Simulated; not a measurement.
# Thickness series of a HfN/AlN/HfN junction, part 4 of 6

Wanted: T(E), the conductance and its decay constant for HfN/AlN/HfN. Both electrodes are HfN rock salt(111); the barrier is AlN wurtzite(0001) (whole bilayers). In the first transport cell, after relaxation, the nearest pair of electrode and barrier is Hf–N at 2.46 Å, at a slant, at the lower face and Hf–Al at 3.02 Å, at a slant, at the upper one. All share a net of side 3.203 Å, which strains the lower electrode by +0.0 % and the barrier by +2.3 %, against typed lattice constants near PBE's. The first steps treat the bulk electrodes alone.

PBE DFT, plane waves, PAW files (the session's first sound run).

So far, transmission at the Fermi level (a spin, zone mean): step 4 (T(E) of the junction) 0.00329. Also channels of the lower lead: step 4 1.38.

## 5. Conductance, atomic planes in the barrier 4, gap between the electrodes 7.23 Å

Level of this step: PBE DFT, plane waves, PAW files; ballistic transmission by layer matching between semi-infinite leads.

System of this step: HfN/AlN/HfN. The cell holds 34 atoms: 16 Hf, 16 N and 2 Al. Cell: a = 3.203 Å, b = 3.203 Å, c = 57.873 Å, α = 90.0°, β = 90.0°, γ = 120.0°. Regions: left electrode, 15 atoms (8 Hf and 7 N); barrier, 4 atoms (2 N and 2 Al); right electrode, 15 atoms (8 Hf and 7 N). Vacuum lies along c.

The conductance needs T(E) within ten thermal energies of the Fermi level, on steps under 1.5 kT, and a finer mesh (30×30), since the current can rest on few wavevectors.

input.yaml reads:

```yaml
crystal:
  lattice:
    - [3.203, 0.0, 0.0]
    - [-1.6015, 2.7738793683, 0.0]
    - [0.0, 0.0, 57.8729653295]
  atoms:
    - { symbol: Hf, position: [0.33333333, 0.66666667, 0.1209545763] }
    - { symbol: "N", position: [0.66666667, 0.33333333, 0.1437209578] }
    - { symbol: Hf, position: [0.0, 0.0, 0.1664873392] }
    - { symbol: "N", position: [0.33333333, 0.66666667, 0.1892537207] }
    - { symbol: Hf, position: [0.66666667, 0.33333333, 0.2120201022] }
    - { symbol: "N", position: [0.0, 0.0, 0.2347864837] }
    - { symbol: Hf, position: [0.33333333, 0.66666667, 0.2575528651] }
    - { symbol: "N", position: [0.66666667, 0.33333333, 0.2803192466] }
    - { symbol: Hf, position: [0.0, 0.0, 0.3030856281] }
    - { symbol: "N", position: [0.33333333, 0.66666667, 0.3258520096] }
    - { symbol: Hf, position: [0.66666667, 0.33333333, 0.348618391] }
    - { symbol: "N", position: [0.0, 0.0, 0.3713847725] }
    - { symbol: Hf, position: [0.33333333, 0.66666667, 0.394151154] }
    - { symbol: "N", position: [0.66666667, 0.33333333, 0.4169175354] }
    - { symbol: Hf, position: [0.0, 0.0, 0.43778569] }
    - { symbol: "N", position: [0.33333333, 0.66666667, 0.4659424136] }
    - { symbol: Al, position: [0.66666667, 0.33333333, 0.4778343302] }
    - { symbol: "N", position: [0.66666667, 0.33333333, 0.5101848303] }
    - { symbol: Al, position: [0.33333333, 0.66666667, 0.5214190463] }
    - { symbol: Hf, position: [0.66666667, 0.33333333, 0.5627263535] }
    - { symbol: "N", position: [0.0, 0.0, 0.5830824646] }
    - { symbol: Hf, position: [0.33333333, 0.66666667, 0.605848846] }
    - { symbol: "N", position: [0.66666667, 0.33333333, 0.6286152275] }
    - { symbol: Hf, position: [0.0, 0.0, 0.651381609] }
    - { symbol: "N", position: [0.33333333, 0.66666667, 0.6741479904] }
    - { symbol: Hf, position: [0.66666667, 0.33333333, 0.6969143719] }
    - { symbol: "N", position: [0.0, 0.0, 0.7196807534] }
    - { symbol: Hf, position: [0.33333333, 0.66666667, 0.7424471349] }
    - { symbol: "N", position: [0.66666667, 0.33333333, 0.7652135163] }
    - { symbol: Hf, position: [0.0, 0.0, 0.7879798978] }
    - { symbol: "N", position: [0.33333333, 0.66666667, 0.8107462793] }
    - { symbol: Hf, position: [0.66666667, 0.33333333, 0.8335126608] }
    - { symbol: "N", position: [0.0, 0.0, 0.8562790422] }
    - { symbol: Hf, position: [0.33333333, 0.66666667, 0.8790454237] }
kpoints:
  mp_grid: { grid: [12, 12, 1] }
scf:
  occupations: { method: fermi_dirac, width: 0.1 }
  max_iter: 150
hamiltonian:
  xc: pbe
output:
  transmission:
    kmesh: [30, 30]
    e_range: [-0.26, 0.27]
    de: 0.0375
    leads: [[6, 8], [26, 28]]
```

The run is started by

```console
> dft run input.yaml --threads 4 --pin off --max-ram 12288MiB --backend cpu --events-out ev --progress --plain --runs-dir out
```

Numbers of over 12 decimals in the logs are rounded to 6 here.

Log:

```text
[...]
Crystal: 34 atoms, lattice volume = 514.186 Å³
Basis set: ecut = 420 eV, 10177 PW (Γ)
Bands: 302, of which v1, the nominal top of the filled ones, is band 251 counted from 1 (250 counted from 0)
Symmetry: 6 space group operations
[...]
k-points: 19 of 144 (time reversal used)
[...]
SCF iter   1: F=—  HF=-258811.393940 eV  |F-HF|=—  |Δ(HF+E_count)|=         —  Δρ=1.69e-2  dr2=5.62e2  ethr=1.77e-3  ⟨swp⟩=6.6  Hψ=21228  notcnv=0  defer=210
[...]
SCF iter  10: F=-258809.735446 eV  HF=-258809.735447 eV  |F-HF|=5.51e-8  |Δ(HF+E_count)|=   4.98e-8  Δρ=2.75e-6  dr2=5.92e-8  ethr=1.99e-11  ⟨swp⟩=16.5  Hψ=29754  notcnv=0
SCF 1 converged in 10 iterations: F = -258809.735446 eV  dr2 = 5.92e-8
[...]
transmission: 341 of 3367 steps passed
transmission: 674 of 3367 steps passed
[...]
transmission: 3367 of 3367 steps passed
SCF converged after 10 iterations
Free energy (F): -258809.735446 eV
[...]
Internal energy: -258809.310784 eV  (E = F + TS)
E sigma→0 (E₀):  -258809.523115 eV
Entropy (-TS):   -0.424663 eV (-12.490 meV/atom)
Fermi energy:    16.755067 eV
[...]
--- Band table (eV; the first three rows and the last of 19) ---
  k-point 0: bands = [... 247 lower, 16.5174, 16.5174, 16.5522, 16.6078, 16.7301, 16.7522, 16.7522, 16.8170, ... 47 higher]
  k-point 1: bands = [... 247 lower, 16.5405, 16.6266, 16.6634, 16.6892, 16.7151, 16.7176, 16.8607, 16.9477, ... 47 higher]
  k-point 2: bands = [... 247 lower, 16.1488, 16.2232, 16.6914, 16.7779, 16.9238, 17.1057, 17.1518, 17.2068, ... 47 higher]
  k-point 18: bands = [... 247 lower, 17.3129, 17.3509, 17.3702, 17.4293, 17.5112, 17.5629, 17.5701, 17.6561, ... 47 higher]
--- Transmission ---
  basis      : 85 plane waves across, 37 finite elements along
  points     : 91, standing for a mesh of 30 x 30
  filling    : by the input's occupations and mesh, since the crystals that have channels conduct as metals do. If one of these is a semiconductor, that mesh has misplaced its level
[...]
filled         : 18.7 meV under the level at which it is neutral
    channels       : 1.346667e0 a spin
    conductance    : 1.1820e15 S/m² at 300 K; may be off by some 0.0 % by where its bands' edges are placed, 2.5 % from the k-mesh, 0.6 % from the distance to neutral
    slowest decay  : 0.0143 /Å at (0.3333, 0.3000)
[...]
filled         : 2.5 meV under the level at which it is neutral
    channels       : 1.360000e0 a spin
[...]
slowest decay  : 0.0373 /Å at (0.3000, 0.3000)
  junction   : crystal 0 to crystal 1, 17.39 to 40.19 Å
    transmission   : 6.104107e-2 a spin
    conductance    : 5.6585e13 S/m² at 300 K (5.7957e13 on every other point, 5.6254e13 on every other energy)
    error estimate : 0.6 % from the energy spacing and 0.6 % from band edges of the leads and from resonances (wavevectors taken as independent; lower de), 18.7 % from the k-mesh, 63.2 % from the steps of its leads' Hamiltonians or their offsets (lay more layers), 6.5 % from the distance to neutral
    resistance     : 1.6829e-2 Ω µm² beyond half of each lead's own
```

The job ended after 4.1 min (4 threads of Arm Neoverse V2, shared host; peak memory 4.2 GiB).

This step gave:

* free energy: -258809.7354 eV
* Fermi energy: 16.76 eV
* transmission at the Fermi level (a spin, zone mean): 0.06104
* channels of the lower lead: 1.347
* channels of the upper lead: 1.36
* potential step in the lower lead: 29.5 meV
* ballistic conductance of the lower lead: 1.18e15 S/m²
* potential step in the upper lead: 19.5 meV
* ballistic conductance of the upper lead: 1.19e15 S/m²
* junction conductance: 5.66e13 S/m²
* error estimates by source, in the log's order: 0.6, 0.6, 18.7, 63.2, 6.5 %
* resistance-area product beyond the leads: 0.01683 Ω um²

One spin. Table of transmission, zone mean by energy, zero at the Fermi level:

| energy (eV) | transmission, zone mean |
| --- | --- |
| -0.260 | 0.0439 |
| -0.223 | 0.0418 |
| -0.185 | 0.0427 |
| -0.147 | 0.0418 |
| -0.110 | 0.0681 |
| -0.072 | 0.0653 |
| -0.035 | 0.0510 |
| 0.003 | 0.0610 |
| 0.040 | 0.0734 |
| 0.077 | 0.0917 |
| 0.115 | 0.0877 |
| 0.152 | 0.0893 |
| 0.190 | 0.0908 |
| 0.228 | 0.0975 |
| 0.265 | 0.105 |

One spin. Table of open channels, zone mean by energy, zero at the Fermi level:

| energy (eV) | lower lead | upper lead |
| --- | --- | --- |
| -0.260 | 1.22 | 1.23 |
| -0.223 | 1.23 | 1.25 |
| -0.185 | 1.28 | 1.28 |
| -0.147 | 1.29 | 1.29 |
| -0.110 | 1.3 | 1.3 |
| -0.072 | 1.31 | 1.31 |
| -0.035 | 1.36 | 1.37 |
| 0.003 | 1.35 | 1.36 |
| 0.040 | 1.37 | 1.38 |
| 0.077 | 1.39 | 1.41 |
| 0.115 | 1.42 | 1.42 |
| 0.152 | 1.43 | 1.45 |
| 0.190 | 1.43 | 1.44 |
| 0.228 | 1.45 | 1.45 |
| 0.265 | 1.47 | 1.47 |

Transmission over k1 and k2. At 0.0025 eV from the Fermi level; zeros and values more than six decades under the largest are shown at that floor.

log10 of the mean of each cell. Values, 12 rows by 16 columns:
```
-3.5 -3.1 -3.1 -1.4 -1.1 -1.2 -1.7 -3.2 -3.2 -3.7 -2.9 -1.9 -0.8 -1.2 -2.5 -3.4
-2.7 -3.1 -2.9 -1.7 -1.0 -1.3 -1.0 -2.3 -2.8 -3.2 -2.6 -2.2 -2.5 -3.2 -2.5 -2.2
-1.2 -1.1 -1.3 -1.5 -1.1 -1.0 -1.3 -0.9 -1.8 -1.4 -1.0 -1.2 -0.8 -1.2 -1.6 -0.7
-1.4 -1.2 -1.2 -1.1 -0.8 -0.4 -1.5 -0.8 -0.5 -0.8 -1.3 -1.3 -1.1 -1.8 -2.3 -1.9
-3.1 -1.4 -1.1 -1.1 -1.3 -1.3 -0.8 -1.2 -0.8 -1.6 -1.5 -1.0 -1.0 -2.5 -3.5 -3.7
-3.5 -3.1 -2.5 -1.4 -0.9 -0.5 -0.8 -0.7 -0.6 -1.0 -0.6 -0.7 -1.7 -2.6 -3.1 -3.3
-3.8 -3.4 -3.1 -2.2 -1.0 -0.7 -1.3 -1.2 -0.7 -1.0 -1.2 -0.8 -0.9 -1.3 -2.4 -3.2
-2.6 -2.9 -2.6 -1.3 -1.0 -1.4 -1.5 -0.8 -0.5 -1.2 -0.7 -0.7 -1.4 -1.2 -1.0 -1.5
-1.3 -1.3 -2.2 -1.1 -1.2 -1.2 -0.9 -0.9 -0.8 -1.0 -1.0 -0.7 -0.9 -1.0 -1.1 -1.1
-1.4 -0.9 -3.1 -1.0 -1.1 -1.4 -1.6 -2.3 -2.0 -1.0 -1.3 -1.0 -1.4 -2.2 -1.5 -1.5
-3.0 -2.4 -2.4 -1.2 -1.6 -2.4 -3.5 -3.2 -3.0 -2.2 -1.0 -1.3 -1.0 -2.6 -3.0 -3.3
-3.9 -3.4 -2.4 -1.0 -1.2 -2.0 -3.6 -3.6 -3.4 -3.5 -1.8 -1.2 -1.2 -2.0 -3.4 -3.3
```
Columns: k1 (b1) from -0.5 to 0.467; rows upwards: k2 (b2) from -0.5 to 0.467.

G = 5.7e13 S/m² (1/G = 0.0177 Ω µm²). The largest error estimate is 63 %, from the leads' potential steps. In the worse lead the potential repeats within 30 meV, which the program flags as too much for a lead, so G carries that doubt. By hand, Landauer's formula with T at one energy: G = (e²/h) ΣT / A = 3.874e-5 S × 0.122 / 8.885 Å² = 5.3e13 S/m², with T summed over both spins. The printed value averages T over the Fermi window and is 1.1 times this.

## 6. Conductance on a fine mesh, 38 atoms

System of this step: HfN/AlN/HfN. The cell holds 38 atoms: 16 Hf, 18 N and 4 Al. Cell: a = 3.203 Å, b = 3.203 Å, c = 62.880 Å, α = 90.0°, β = 90.0°, γ = 120.0°. Regions: left electrode, 15 atoms (8 Hf and 7 N); barrier, 8 atoms (4 N and 4 Al); right electrode, 15 atoms (8 Hf and 7 N). Vacuum lies along c.

Barrier layers are added or taken out in the middle, and the relaxed faces stay.

input.yaml reads:

```yaml
crystal:
  lattice:
    - [3.203, 0.0, 0.0]
    - [-1.6015, 2.7738793683, 0.0]
    - [0.0, 0.0, 62.8797338072]
  atoms:
    - { symbol: Hf, position: [0.33333333, 0.66666667, 0.1113236265] }
    - { symbol: "N", position: [0.66666667, 0.33333333, 0.1322772458] }
    - { symbol: Hf, position: [0.0, 0.0, 0.1532308651] }
    - { symbol: "N", position: [0.33333333, 0.66666667, 0.1741844845] }
    - { symbol: Hf, position: [0.66666667, 0.33333333, 0.1951381038] }
    - { symbol: "N", position: [0.0, 0.0, 0.2160917231] }
    - { symbol: Hf, position: [0.33333333, 0.66666667, 0.2370453425] }
    - { symbol: "N", position: [0.66666667, 0.33333333, 0.2579989618] }
    - { symbol: Hf, position: [0.0, 0.0, 0.2789525811] }
    - { symbol: "N", position: [0.33333333, 0.66666667, 0.2999062004] }
    - { symbol: Hf, position: [0.66666667, 0.33333333, 0.3208598198] }
    - { symbol: "N", position: [0.0, 0.0, 0.3418134391] }
    - { symbol: Hf, position: [0.33333333, 0.66666667, 0.3627670584] }
    - { symbol: "N", position: [0.66666667, 0.33333333, 0.3837206778] }
    - { symbol: Hf, position: [0.0, 0.0, 0.4029272156] }
    - { symbol: "N", position: [0.33333333, 0.66666667, 0.4288419736] }
    - { symbol: Al, position: [0.66666667, 0.33333333, 0.4397870021] }
    - { symbol: "N", position: [0.66666667, 0.33333333, 0.4695616093] }
    - { symbol: Al, position: [0.33333333, 0.66666667, 0.4794225626] }
    - { symbol: "N", position: [0.33333333, 0.66666667, 0.5093436536] }
    - { symbol: Al, position: [0.66666667, 0.33333333, 0.5193159127] }
    - { symbol: "N", position: [0.66666667, 0.33333333, 0.549186127] }
    - { symbol: Al, position: [0.33333333, 0.66666667, 0.5595258239] }
    - { symbol: Hf, position: [0.66666667, 0.33333333, 0.5975440567] }
    - { symbol: "N", position: [0.0, 0.0, 0.6162793222] }
    - { symbol: Hf, position: [0.33333333, 0.66666667, 0.6372329416] }
    - { symbol: "N", position: [0.66666667, 0.33333333, 0.6581865609] }
    - { symbol: Hf, position: [0.0, 0.0, 0.6791401802] }
    - { symbol: "N", position: [0.33333333, 0.66666667, 0.7000937996] }
    - { symbol: Hf, position: [0.66666667, 0.33333333, 0.7210474189] }
    - { symbol: "N", position: [0.0, 0.0, 0.7420010382] }
    - { symbol: Hf, position: [0.33333333, 0.66666667, 0.7629546575] }
    - { symbol: "N", position: [0.66666667, 0.33333333, 0.7839082769] }
    - { symbol: Hf, position: [0.0, 0.0, 0.8048618962] }
    - { symbol: "N", position: [0.33333333, 0.66666667, 0.8258155155] }
    - { symbol: Hf, position: [0.66666667, 0.33333333, 0.8467691349] }
    - { symbol: "N", position: [0.0, 0.0, 0.8677227542] }
    - { symbol: Hf, position: [0.33333333, 0.66666667, 0.8886763735] }
kpoints:
  mp_grid: { grid: [12, 12, 1] }
scf:
  occupations: { method: fermi_dirac, width: 0.1 }
  max_iter: 150
hamiltonian:
  xc: pbe
output:
  transmission:
    kmesh: [30, 30]
    e_range: [-0.26, 0.27]
    de: 0.0375
    leads: [[6, 8], [30, 32]]
```

Log:

```text
[...]
Crystal: 38 atoms, lattice volume = 558.670 Å³
Basis set: ecut = 420 eV, 11083 PW (Γ)
Bands: 311, of which v1, the nominal top of the filled ones, is band 259 counted from 1 (258 counted from 0)
Symmetry: 6 space group operations
[...]
k-points: 19 of 144 (time reversal used)
[...]
SCF iter   1: F=—  HF=-260659.402976 eV  |F-HF|=—  |Δ(HF+E_count)|=         —  Δρ=1.45e-2  dr2=5.42e2  ethr=1.77e-3  ⟨swp⟩=6.9  Hψ=22355  notcnv=0  defer=252
[...]
SCF iter  11: F=-260658.073571 eV  HF=-260658.073571 eV  |F-HF|=1.57e-8  |Δ(HF+E_count)|=   2.03e-8  Δρ=1.58e-6  dr2=2.42e-8  ethr=1.93e-11  ⟨swp⟩=3.8  Hψ=14025  notcnv=0
SCF 1 converged in 11 iterations: F = -260658.073571 eV  dr2 = 2.42e-8
[...]
transmission: 395 of 3913 steps passed
transmission: 790 of 3913 steps passed
[...]
transmission: 3913 of 3913 steps passed
SCF converged after 11 iterations
Free energy (F): -260658.073571 eV
[...]
Internal energy: -260657.651541 eV  (E = F + TS)
E sigma→0 (E₀):  -260657.862556 eV
Entropy (-TS):   -0.422029 eV (-11.106 meV/atom)
Fermi energy:    16.196643 eV
[...]
--- Band table (eV; the first three rows and the last of 19) ---
  k-point 0: bands = [... 255 lower, 15.9598, 15.9598, 15.9642, 16.0539, 16.0901, 16.1913, 16.1913, 16.2602, ... 48 higher]
  k-point 1: bands = [... 255 lower, 15.9688, 16.0745, 16.0980, 16.1285, 16.1601, 16.1678, 16.2883, 16.3866, ... 48 higher]
  k-point 2: bands = [... 255 lower, 15.5846, 15.6732, 16.1344, 16.2334, 16.3436, 16.5588, 16.6057, 16.6374, ... 48 higher]
  k-point 18: bands = [... 255 lower, 16.7426, 16.7892, 16.8138, 16.8722, 16.9548, 17.0038, 17.0061, 17.0951, ... 48 higher]
--- Transmission ---
  basis      : 85 plane waves across, 43 finite elements along
  points     : 91, standing for a mesh of 30 x 30
[...]
filled         : 19.3 meV under the level at which it is neutral
    channels       : 1.346667e0 a spin
[...]
slowest decay  : 0.0172 /Å at (0.3333, 0.3000)
[...]
filled         : 3.7 meV under the level at which it is neutral
    channels       : 1.360000e0 a spin
[...]
slowest decay  : 0.0397 /Å at (0.3000, 0.3000)
  junction   : crystal 0 to crystal 1, 17.39 to 45.19 Å
    transmission   : 3.858446e-3 a spin
[...]
resistance     : 2.5909e-1 Ω µm² beyond half of each lead's own
```

Run time: 4.9 min. Hardware: 4 threads; peak memory 4.7 GiB.

Numbers from this step:

* free energy: -260658.0736 eV
* Fermi energy: 16.20 eV
* transmission at the Fermi level (a spin, zone mean): 0.003858
* potential step in the lower lead: 28.3 meV
* potential step in the upper lead: 19.2 meV
* junction conductance: 3.85e12 S/m²
* error estimates by source, in the log's order: 0, 0.8, 48.1, 52.5, 7.7 %
* resistance-area product beyond the leads: 0.2591 Ω um²

One spin. Transmission, zone mean against energy, zero at the Fermi level:

| energy (eV) | transmission, zone mean |
| --- | --- |
| -0.260 | 0.00192 |
| -0.223 | 0.00195 |
| -0.185 | 0.00234 |
| -0.147 | 0.00226 |
| -0.110 | 0.00363 |
| -0.072 | 0.00410 |
| -0.035 | 0.00376 |
| 0.003 | 0.00386 |
| 0.040 | 0.00769 |
| 0.077 | 0.00540 |
| 0.115 | 0.00585 |
| 0.152 | 0.00650 |
| 0.190 | 0.00691 |
| 0.228 | 0.00750 |
| 0.265 | 0.00714 |

One spin. Open channels, zone mean against energy, zero at the Fermi level:

| energy (eV) | lower lead | upper lead |
| --- | --- | --- |
| -0.260 | 1.22 | 1.23 |
| -0.223 | 1.23 | 1.25 |
| -0.185 | 1.28 | 1.28 |
| -0.147 | 1.29 | 1.3 |
| -0.110 | 1.29 | 1.3 |
| -0.072 | 1.3 | 1.31 |
| -0.035 | 1.35 | 1.37 |
| 0.003 | 1.35 | 1.36 |
| 0.040 | 1.37 | 1.38 |
| 0.077 | 1.39 | 1.41 |
| 0.115 | 1.42 | 1.42 |
| 0.152 | 1.43 | 1.45 |
| 0.190 | 1.43 | 1.44 |
| 0.228 | 1.45 | 1.45 |
| 0.265 | 1.47 | 1.47 |

Transmission over k1 and k2. At 0.0025 eV from the Fermi level; zeros and values more than six decades under the largest are shown at that floor.

log10 of the mean of each cell. Values, 12 rows by 16 columns:
```
-2.9 -3.0 -3.5 -3.4 -3.1 -3.2 -3.5 -3.1 -2.9 -3.2 -4.2 -3.6 -2.5 -2.8 -4.4 -3.4
-3.9 -3.4 -3.5 -3.5 -3.1 -3.5 -3.1 -3.6 -3.4 -3.6 -4.5 -4.2 -4.1 -4.8 -4.2 -4.2
-3.1 -3.1 -3.3 -3.6 -3.6 -3.8 -3.9 -3.5 -3.8 -3.5 -3.0 -3.1 -2.5 -2.9 -3.3 -2.4
-3.3 -3.2 -3.4 -3.6 -3.3 -2.2 -3.2 -2.9 -2.3 -3.3 -3.6 -3.4 -3.1 -3.6 -4.5 -3.6
-3.6 -3.3 -3.2 -3.5 -3.7 -2.8 -1.9 -1.7 -1.8 -3.1 -3.8 -3.3 -3.0 -4.1 -3.7 -3.5
-2.8 -3.1 -3.5 -3.6 -3.3 -2.2 -1.7 -0.9 -0.9 -1.6 -2.1 -2.7 -3.8 -3.6 -3.2 -2.9
-3.0 -3.1 -3.5 -3.8 -3.4 -3.0 -2.7 -1.5 -0.9 -1.3 -2.3 -2.9 -3.6 -3.4 -3.6 -3.2
-4.1 -4.1 -4.4 -3.3 -3.0 -3.9 -3.9 -2.7 -1.9 -2.3 -2.1 -2.6 -4.0 -3.5 -3.0 -3.5
-3.1 -3.0 -4.1 -2.8 -3.1 -3.2 -3.1 -3.5 -3.1 -3.4 -3.2 -3.3 -3.6 -3.2 -3.1 -3.1
-3.2 -2.5 -4.7 -2.7 -2.8 -3.4 -3.5 -3.7 -3.7 -3.3 -3.8 -3.4 -3.4 -3.7 -3.4 -3.6
-3.7 -4.4 -4.2 -2.8 -3.3 -4.7 -3.7 -3.2 -3.2 -3.7 -3.0 -3.3 -3.0 -3.7 -3.2 -3.2
-2.9 -3.4 -4.3 -2.7 -2.9 -4.0 -3.6 -2.9 -2.8 -3.3 -3.9 -3.2 -3.1 -3.9 -3.4 -2.9
```
Columns: k1 (b1) from -0.5 to 0.467; rows upwards: k2 (b2) from -0.5 to 0.467.

G = 3.8e12 S/m² (1/G = 0.260 Ω µm²), 0.068 times the step before of this kind. The largest error estimate is 52 %, from the leads' potential steps. In the worse lead the potential repeats within 28 meV, which the program flags as too much for a lead, so G carries that doubt.

(Part 4 of 6 ends here.)

[Logs are printed without paths, hosts, clocks, repeated set-up lines and the standing remarks that a program may print on its own settings, such as how far it seeks lower states.]

[Hosts, paths, dates, database ids (printed as entryN), source tags and the programs' standing remarks are cut or masked in the printed files.]
